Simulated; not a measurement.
## Levels of theory for In4Bi3P (ordering on zincblende)

All numbers come from an electronic-structure code. No magnetic order. The prototype was imposed, so other structures may be more stable.

The cell is In4Bi3P, ordered on the zincblende lattice (I-42m) with 8 atoms a cell; cell and atoms were relaxed with r2SCAN. It is tetragonal, I-42m (No. 121); conventional cell a = 6.540 Å, c = 13.039 Å, 34.85 Å³ an atom. Around P lie 4 In at 2.60 Å; around In lie 1 P at 2.60 Å and 3 Bi at 2.90–2.94 Å; around Bi lie 4 In at 2.90 Å; around Bi lie 4 In at 2.94 Å.

```cif
data_structure
_symmetry_space_group_name_H-M 'I-42m'
_symmetry_Int_Tables_number 121
_cell_length_a 6.5398
_cell_length_b 6.5398
_cell_length_c 13.0385
_cell_angle_alpha 90.000
_cell_angle_beta 90.000
_cell_angle_gamma 90.000
_cell_volume 557.65
loop_
_atom_site_label
_atom_site_type_symbol
_atom_site_symmetry_multiplicity
_atom_site_Wyckoff_symbol
_atom_site_fract_x
_atom_site_fract_y
_atom_site_fract_z
_atom_site_occupancy
P1 P 2 a 0.00000 0.00000 0.00000 1
In1 In 8 i 0.27238 0.27238 0.38310 1
Bi1 Bi 4 d 0.50000 0.00000 0.25000 1
Bi2 Bi 2 b 0.50000 0.50000 0.00000 1
```

Relaxed lattice by functional, symmetry kept:
```json
{"functional": "PBE", "k mesh": "6×6×6", "a (Å)": "6.625", "c (Å)": "13.204", "volume (Å³/atom)": "36.22"}
{"functional": "r2SCAN", "k mesh": "6×6×6", "a (Å)": "6.540", "c (Å)": "13.039", "volume (Å³/atom)": "34.85"}
```

Gaps on the r2SCAN cell, each the least over its mesh and the special points:

| level | k mesh | gap (eV) | kind | edges | least direct gap (eV) |
| --- | --- | --- | --- | --- | --- |
| PBE | 6×6×6 | 0.01 | direct | Γ | 0.01 |
| PBE+SOC | 6×6×6 | none (overlap 0.34) | – | – | – |
| r2SCAN | 6×6×6 | 0.02 | direct | Γ | 0.02 |
| HSE06 | 4×4×4 | 0.02 | direct | Γ | 0.02 |

All runs use a smearing of 0.02 eV.
Wave cutoffs: 420 eV, 500 eV (r2SCAN).

With HSE06 the gap is 0.02 eV and direct, at Γ. (This is within a few times the smearing of 0.02 eV, so the filling near the edges can be smeared.) Spin-orbit coupling changes the PBE gap by -0.35 eV, and no gap is left. With so small a gap spin-orbit coupling can invert the bands, which the size of the gap doesn't show: the edges may have crossed and parted again.

The levels disagree on the kind of gap: direct with PBE, r2SCAN, HSE06; no gap with PBE+SOC.

Only the levels marked +SOC include spin-orbit coupling.

Overlapping bands make a metal at that level, for which these meshes are coarse; small forces, stresses and energy differences are uncertain. A small overlap in a semilocal functional can be an artefact that a hybrid or GW lifts.

Timing: 6 timed runs behind this (inputs of 8 atoms) took 12 s to 2.7 min of wall time each (median 63 s), on 2 threads of AMD EPYC 7R13 (Zen 3), plus one NVIDIA H100 GPU for 2 of the runs. Of these: PBE band structure, 41 s on 2 threads; r2SCAN single point, 44 s on 2 threads; PBE relaxation, 82 s on 2 threads; HSE06 single point, 2 min on one NVIDIA H100 GPU, with 2 threads; r2SCAN relaxation, 2.7 min on 2 threads. Launch command of the longest: `dft run input.yaml --threads 2 --pin off --max-ram 20275MiB --backend cpu --events-out ev --progress --plain --runs-dir out`. Each time covers all that its run computed. The hosts were shared, and the program was a development build.
